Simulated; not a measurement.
# ZrRe2: from a trial structure to a relaxed crystal

All numbers below come from DFT PBE, scalar-relativistic, plane waves, PAW. Cutoff 420 eV, Γ-centred k mesh, Gaussian smearing, no spin polarisation in the final step.

The start puts ZrRe2 on the MoSi2 (C11b) structure type (I4/mmm, No. 139), with Zr in place of Mo, Re in place of Si, at a guessed volume.

```
CELL_PARAMETERS angstrom
-1.73737 1.73737 4.26198
1.73737 -1.73737 4.26198
1.73737 1.73737 -4.26198
ATOMIC_POSITIONS crystal
Zr 0.00000 0.00000 0.00000
Re 0.66500 0.66500 0.00000
Re 0.33500 0.33500 0.00000
```

Cell and atoms relax at zero pressure; the relaxation can't lower the symmetry of the start. After a coarse first stage the cell is made exact in the group found at 0.06 Å.

The zero of energy is the elements' standard structures at the same level; no fitted shifts are applied.

(1) What does it relax into?

(2) What are its volume, energy, density and gap?

Results:

(1) It keeps I4/mmm (No. 139). The result has the MoSi2 (C11b) structure. Conventional cell: a = 3.218 Å, c = 9.856 Å. Zr has 8 Re at 2.86 Å, 2 Re at 3.20 Å and 4 Zr at 3.22 Å; Re has 4 Re at 2.71 Å, 4 Zr at 2.86 Å, 1 Zr at 3.20 Å, 4 Re at 3.22 Å and 1 Re at 3.45 Å.

```xyz
3
Lattice="-1.6090 1.6090 4.9278 1.6090 -1.6090 4.9278 1.6090 1.6090 -4.9278" Properties=species:S:1:pos:R:3 pbc="T T T"
Zr    0.0000    0.0000    0.0000
Re    0.0000    0.0000    6.6539
Re    0.0000    0.0000    3.2017
```

(2) The volume per atom is 17.01 Å³. The density is 15.09 g/cm³. The energy over the elements is -0.07 eV/atom and the gap on the 20×20×20 mesh is 0 eV (a metal).

The final run used a 20×20×20 mesh on its 3-atom cell and 0.10 eV smearing. For metals, differences of a few meV/atom aren't resolved. Spin–orbit coupling is left out. A structure relaxed within its symmetry needn't be a true minimum.

Cost: 3 runs of about 1.7 core-minutes in all, on Intel Xeon 6975P-C (Granite Rapids) (shared hosts).